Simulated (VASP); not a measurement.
Crystal: GeBr4.

```
Ge Br
1.0
     8.87542    0.17535   -0.00556
     0.17535    9.12514   -0.18598
    -0.00407   -0.13613    6.56268
Ge Br
2 8
Direct
  0.98121 0.99907 0.99891
  0.50027 0.49355 0.50739
  0.91657 0.19604 0.79237
  0.09386 0.79379 0.78864
  0.78288 0.91452 0.19659
  0.17951 0.08835 0.20901
  0.68183 0.39965 0.29048
  0.40571 0.30964 0.68617
  0.31874 0.62009 0.30185
  0.59449 0.68982 0.69773
```

The cell was built by a generator and needn't be a form met in nature.

```yaml
Program: VASP 6.6.1
Task: relaxation of cell and atoms
Functional: PBE
Potentials_or_basis: VASP PAW PBE potentials, release 64 (Ge_d, Br)
Cutoff: 520 eV
k_mesh: 2 × 2 × 3
Occupations: gaussian, width 0.05 eV
Spin: no spin polarisation
```

At the start: pressure -0.9 GPa; volume 53.11 Å³/atom.

Q: Where does the relaxation end?

A: Over 27 steps the energy falls by 34.6 meV/atom and the volume is 51.65 Å³/atom (-2.7 %); space group P1 (No. 1, to 0.05 Å).

Step by step:
```
step  energy change (eV)  largest force (eV/Å)  pressure (GPa)  volume (Å³)
   1              0.0000                1.3855           -0.90       531.08
   2             -0.2326                0.7790            0.43       508.58
   3             -0.2348                0.6730            0.24       510.60
   4             -0.3001                0.3671            0.15       512.03
   5             -0.3037                0.5031            0.13       512.41
   6             -0.3268                0.2216           -0.12       516.04
   7             -0.3272                0.2220           -0.12       516.39
   8             -0.3375                0.1446            0.02       514.67
   9             -0.3387                0.1599            0.06       513.94
  10             -0.3421                0.0884            0.05       514.64
  11             -0.3421                0.0878            0.05       514.65
  12             -0.3432                0.0917           -0.06       516.35
  13             -0.3432                0.0792            0.00       516.05
  14             -0.3432                0.0716           -0.06       516.17
  15             -0.3440                0.0603           -0.01       516.10
  16             -0.3440                0.0577            0.00       516.09
  17             -0.3447                0.0514            0.00       516.07
  18             -0.3448                0.0638            0.01       516.07
  19             -0.3452                0.0911            0.03       516.16
  20             -0.3453                0.0975            0.01       516.19
  21             -0.3458                0.0414            0.00       516.37
  22             -0.3459                0.0464            0.00       516.39
  23             -0.3460                0.0602           -0.01       516.49
  24             -0.3460                0.0566           -0.01       516.49
  25             -0.3462                0.0409            0.01       516.44
  26             -0.3462                0.0349            0.01       516.44
  27             -0.3463                0.0246            0.01       516.54
```

Final structure:
```
Ge Br
1.0
     8.91210    0.10660    0.09884
     0.11089    8.80965   -0.11079
     0.07279   -0.07878    6.58192
Ge Br
2 8
Direct
  0.99019 0.99731 0.99759
  0.50071 0.50281 0.49612
  0.91019 0.19217 0.79552
  0.08623 0.79971 0.79436
  0.79027 0.91487 0.19034
  0.17410 0.08449 0.20883
  0.68802 0.40001 0.28409
  0.40239 0.31313 0.68998
  0.31538 0.61316 0.30514
  0.59758 0.68685 0.70716
```

Timing: the PBE cell relaxation behind this (10 atoms in its input) took 8 min on 2 MPI ranks of Intel Xeon 6975P-C (Granite Rapids). Launch command: `mpirun -np 2 vasp_std > vasp.out`. The host was shared, so the time is rough.
